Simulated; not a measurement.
Input and command of a calculation (plane waves; scalar-relativistic PAW potentials unless the input names others):

```yaml
crystal:
  lattice:
    - [0.0, 4.9102521344, 4.9102521344]
    - [4.9102521344, 0.0, 4.9102521344]
    - [4.9102521344, 4.9102521344, 0.0]
  atoms:
    - { symbol: Cd, position: [0.0, 0.0, 0.0] }
    - { symbol: Cd, position: [0.25, 0.25, 0.25] }
    - { symbol: C, position: [0.125, 0.125, 0.125], spin: 0.68 }
    - { symbol: C, position: [0.625, 0.125, 0.125], spin: 0.68 }
    - { symbol: C, position: [0.125, 0.125, 0.625], spin: 0.68 }
    - { symbol: C, position: [0.125, 0.625, 0.125], spin: 0.68 }
basis:
  ecutwfc: 420
kpoints:
  mp_grid: { grid: [8, 8, 8] }
hamiltonian:
  xc: pbe
scf:
  occupations: { method: gaussian, width: 0.1 }
  max_iter: 75
output:
  forces: true
  eigenvalues: true
  stress: true
magnetization:
  spin_polarized: true
relax:
  adjacent_minimum: "off"
  f_tol: 0.01
  max_steps: 80
  cell: { stress_tol: 0.05 }
  max_displacement: 5.0
```

```bash
dft run input.yaml --threads 1 --pin off --max-ram 2560MiB --backend cpu --events-out ev --progress --plain --runs-dir out
```

Abridged log:
```
The last accepted step is kept in <dir> (removed where the run ends without a failure and the disk answers)
Pseudopotentials: kind: paw
Pseudopotential: Cd, paw, valence charge 20, recommended cutoff 420 eV (normal)
Pseudopotential: C, paw, valence charge 4, recommended cutoff 420 eV (normal)
Functional definition: PBE
Crystal: 6 atoms, lattice volume = 236.778 Å³
Basis set: ecut = 420 eV, 4645 PW (Γ), exchange–correlation on 96×96×96 points (8 copies of the dense FFT grid, shifted against one another)
Bands: 36, of which v1, the nominal top of the filled ones, is band 28 counted from 1 (27 counted from 0)
Symmetry: 48 space group operations
Space group: Fd-3m (ITA 227), of the structure as read, at distance tolerance 6.2e-5 Å
Magnetic group: BNS 227.128 (UNI 1630), of the structure as read, at distance tolerance 6.2e-5 Å
k-points: 29 of 512
Initial density: superposition of atomic densities (chi_scale 0.1, normalization cell, long waves kept (reshape's long-wave potential 0.01 eV rms))
Starting moments: Σ|m| = 2.72 μB on 4 of 6 sites
Initial wavefunctions: pseudopotential atomic-orbital guess
Functional: x = pbe(κ = 0.804, μ = 0.21951497), c = pbe(β = 0.06672455)
SCF iter   1: F=—  HF=-17489.822215 eV  |F-HF|=—  |Δ(HF+E_count)|=         —  Δρ=2.74e-2 (↑2.09e-2 ↓2.74e-2) dr2=3.96e0  dr2_m=3.28e-1  M=3.967 μB ∫|m|=3.983 μB  β_m=1.00  ethr=3.10e-3  ⟨swp⟩=6.6  Hψ=8536  notcnv=0
SCF iter   2: F=—  HF=-17489.588154 eV  |F-HF|=—  |Δ(HF+E_count)|=   2.34e-1  Δρ=1.38e-2 (↑1.05e-2 ↓1.38e-2) dr2=1.04e0  dr2_m=3.75e-2  M=4.000 μB ∫|m|=4.164 μB  β_m=1.00  ethr=3.10e-3  ⟨swp⟩=2.3  Hψ=4054  notcnv=0  defer=62
SCF iter   3: F=—  HF=-17489.430144 eV  |F-HF|=—  |Δ(HF+E_count)|=   1.58e-1  Δρ=5.39e-3 (↑3.53e-3 ↓5.39e-3) dr2=1.04e-1  dr2_m=4.96e-3  M=4.000 μB ∫|m|=4.284 μB  β_m=1.00  ethr=1.86e-3  ⟨swp⟩=2.1  Hψ=3427  notcnv=0  defer=62
SCF iter   4: F=—  HF=-17489.438980 eV  |F-HF|=—  |Δ(HF+E_count)|=   8.84e-3  Δρ=1.68e-3 (↑1.59e-3 ↓1.68e-3) dr2=1.01e-2  dr2_m=9.24e-4  M=4.000 μB ∫|m|=4.342 μB  β_m=0.30  ethr=1.86e-4  ⟨swp⟩=2.1  Hψ=3603  notcnv=0  defer=62
SCF iter   5: F=—  HF=-17489.453340 eV  |F-HF|=—  |Δ(HF+E_count)|=   1.44e-2  Δρ=8.67e-4 (↑8.67e-4 ↓4.93e-4) dr2=4.05e-4  dr2_m=9.25e-4  M=4.000 μB ∫|m|=4.352 μB  β_m=1.00  ethr=1.80e-5  ⟨swp⟩=2.0  Hψ=3541  notcnv=0  defer=62
SCF iter   6: F=—  HF=-17489.460543 eV  |F-HF|=—  |Δ(HF+E_count)|=   7.20e-3  Δρ=4.30e-4 (↑4.30e-4 ↓1.91e-4) dr2=1.52e-4  dr2_m=1.77e-4  M=4.000 μB ∫|m|=4.375 μB  β_m=1.00  ethr=7.24e-7  ⟨swp⟩=2.0  Hψ=3205  notcnv=0  defer=62
SCF iter   7: F=—  HF=-17489.464198 eV  |F-HF|=—  |Δ(HF+E_count)|=   3.66e-3  Δρ=1.40e-4 (↑1.34e-4 ↓1.40e-4) dr2=8.76e-5  dr2_m=2.09e-5  M=4.000 μB ∫|m|=4.383 μB  β_m=0.30  ethr=2.72e-7  ⟨swp⟩=2.0  Hψ=3201  notcnv=0  defer=62
Mixer restart at iter 7: flushing history
spin-set hold released at iteration 7 (site moments contracting): the magnetisation degrees of freedom join the quasi-Newton model from the next iteration; the mixer history was flushed
SCF iter   8: F=—  HF=-17489.466041 eV  |F-HF|=—  |Δ(HF+E_count)|=   1.84e-3  Δρ=9.28e-5 (↑9.28e-5 ↓8.93e-5) dr2=2.35e-6  dr2_m=1.70e-5  M=4.000 μB ∫|m|=4.385 μB  β_m=0.59  ethr=1.56e-7  ⟨swp⟩=2.0  Hψ=3213  notcnv=0  defer=62
   ...
SCF iter   5: F=-17489.470716 eV  HF=-17489.470716 eV  |F-HF|=9.33e-8  |Δ(HF+E_count)|=   7.95e-7  Δρ=5.84e-6 (↑5.84e-6 ↓4.11e-6) dr2=9.05e-9  dr2_m=5.10e-8  M=4.000 μB ∫|m|=4.401 μB  β_m=0.77  ethr=1.27e-10  ⟨swp⟩=5.8  Hψ=8042  notcnv=0
SCF iter   6: F=-17489.470716 eV  HF=-17489.470716 eV  |F-HF|=4.84e-9  |Δ(HF+E_count)|=   1.30e-7  Δρ=1.68e-6 (↑1.68e-6 ↓1.05e-6) dr2=1.11e-9  dr2_m=4.07e-9  M=4.000 μB ∫|m|=4.401 μB  ethr=1.39e-11  ⟨swp⟩=1.1  Hψ=7010  notcnv=0
SCF 3 converged in 6 iterations: F = -17489.470716 eV  dr2 = 1.11e-9
relax step   3: F+E_penalty+E_count = -17489.47071568 eV  Δ(F+E_penalty+E_count) = +5.927e-5 eV  max|allowed force component| = 3.855e-17 eV/Å  Δτ_max = 0.0000 Å  P = +0.005 GPa  Ω = 241.025 Å³  energy of the carried Pulay correction = -2.606e-3 eV  (6 SCF iters, dr2 threshold 8.25e-8 eV, accepted)
Initial wavefunctions: pseudopotential atomic-orbital guess (no wavefunctions were taken with the density)
SCF iter   1: F=—  HF=-17489.473499 eV  |F-HF|=—  |Δ(HF+E_count)|=         —  Δρ=2.83e-5 (↑2.83e-5 ↓1.79e-5) dr2=8.47e-7  dr2_m=1.69e-7  M=4.000 μB ∫|m|=4.401 μB  β_m=0.30  ethr=6.33e-7  ⟨swp⟩=3.0  Hψ=13766  notcnv=0
SCF iter   2: F=—  HF=-17489.473415 eV  |F-HF|=—  |Δ(HF+E_count)|=   8.38e-5  Δρ=1.91e-5 (↑1.91e-5 ↓1.18e-5) dr2=3.08e-7  dr2_m=8.06e-8  M=4.000 μB ∫|m|=4.401 μB  β_m=0.48  ethr=1.51e-9  ⟨swp⟩=2.0  Hψ=3281  notcnv=0
SCF iter   3: F=—  HF=-17489.473416 eV  |F-HF|=—  |Δ(HF+E_count)|=   1.43e-6  Δρ=6.77e-6 (↑6.77e-6 ↓4.57e-6) dr2=8.82e-8  dr2_m=9.10e-9  M=4.000 μB ∫|m|=4.401 μB  β_m=0.46  ethr=5.49e-10  ⟨swp⟩=2.1  Hψ=3223  notcnv=0
SCF iter   4: F=—  HF=-17489.473417 eV  |F-HF|=—  |Δ(HF+E_count)|=   3.19e-7  Δρ=1.18e-6 (↑1.18e-6 ↓7.35e-7) dr2=1.54e-9  dr2_m=3.99e-10  M=4.000 μB ∫|m|=4.401 μB  β_m=0.52  ethr=1.58e-10  ⟨swp⟩=2.0  Hψ=3256  notcnv=0
SCF iter   5: F=—  HF=-17489.473415 eV  |F-HF|=—  |Δ(HF+E_count)|=   1.28e-6  Δρ=3.85e-7 (↑3.85e-7 ↓1.95e-7) dr2=1.62e-10  dr2_m=6.53e-11  M=4.000 μB ∫|m|=4.401 μB  β_m=0.60  ethr=2.76e-12  ⟨swp⟩=2.2  Hψ=3285  notcnv=0
SCF iter   6: F=-17489.473415 eV  HF=-17489.473415 eV  |F-HF|=2.91e-11  |Δ(HF+E_count)|=  4.18e-10  Δρ=9.90e-8 (↑9.90e-8 ↓4.41e-8) dr2=6.79e-12  dr2_m=9.11e-12  M=4.000 μB ∫|m|=4.401 μB  ethr=1.00e-12  ⟨swp⟩=6.0  Hψ=7587  notcnv=0
SCF 4 converged in 6 iterations: F = -17489.473415 eV  dr2 = 6.79e-12
SCF converged after 6 iterations
Magnetization: 4.0000 μB (30.0000 up, 26.0000 down)
Absolute magnetization: 4.4186 μB (∫|ρ↑−ρ↓|, with the PAW one-centre terms)
Spin contamination: 0.2488 ħ² per cell (⟨S²⟩ above its minimum at these occupations)
Per-site moments (μB) at R_I (Å): [(0.03989315, 0.88227111), (0.03989315, 0.88227111), (0.62153168, 0.88227111), (0.62153168, 0.88227111), (0.62153168, 0.88227111), (0.62153168, 0.88227111)]
Free energy (F): -17489.473415 eV
Harris-Foulkes:  -17489.473415 eV  (|F-HF|=2.91e-11)
Internal energy: -17489.429816 eV  (E = F + TS)
E sigma→0 (E₀):  -17489.451615 eV
Entropy (-TS):   -0.043600 eV (-7.267 meV/atom)
Fermi energy:    -0.474660 eV
--- Forces (eV/Å), atoms counted from 1 ---
  atom   1  Cd     0.00000000     0.00000000     0.00000000
  atom   2  Cd     0.00000000     0.00000000     0.00000000
  atom   3  C      0.00000000     0.00000000     0.00000000
  atom   4  C      0.00000000     0.00000000     0.00000000
  atom   5  C      0.00000000     0.00000000     0.00000000
  atom   6  C      0.00000000     0.00000000     0.00000000
--- Stress (GPa, compression-positive) ---
        0.018087       0.000000       0.000000
        0.000000       0.018087       0.000000
        0.000000       0.000000       0.018087
  P = ⅓ Tr σ = 0.0181 GPa (0.181 kbar)
--- Relaxed structure (3 steps of the walk, 3 accepted, 1 SCFs on fresh bases) ---
  F+E_penalty+E_count = -17489.47341544 eV   max|allowed force component| = 3.084e-17 eV/Å   (the final SCF, on the basis selected at the relaxed cell)
  cell:  # Å, volume = 241.0252 Å³
    - [0.0, 4.93943724, 4.93943724]
    - [4.93943724, 0.0, 4.93943724]
    - [4.93943724, 4.93943724, 0.0]
  atoms:
    - { symbol: Cd, position: [0.0, 0.0, 0.0] }
    - { symbol: Cd, position: [0.25, 0.25, 0.25] }
    - { symbol: C, position: [0.125, 0.125, 0.125] }
    - { symbol: C, position: [0.62499999, 0.125, 0.125] }
    - { symbol: C, position: [0.125, 0.125, 0.62499999] }
    - { symbol: C, position: [0.125, 0.62499999, 0.125] }
```

One setting here is unusual or wrong in general: relaxation steps far too long (relax.max_displacement: not typed → 5.0). For this cell it did little harm to the result: the run converged in 31 SCF iterations over all its steps (reference: 31) with an energy at zero smearing within 0.01 meV/atom of the reference's, a relaxed volume of 40.17 Å³/atom, pressure 0.02 GPa, largest force 0.000 eV/Å, no gap on the mesh. A reference run from the same start on usual settings converged, and the end of its own relaxation has a relaxed volume of 40.17 Å³/atom, pressure 0.02 GPa, largest force 0.000 eV/Å, no gap on the mesh.

The run took 110 s on 1 thread of Arm Neoverse V1, with other jobs on the host, peak memory 0.69 GiB.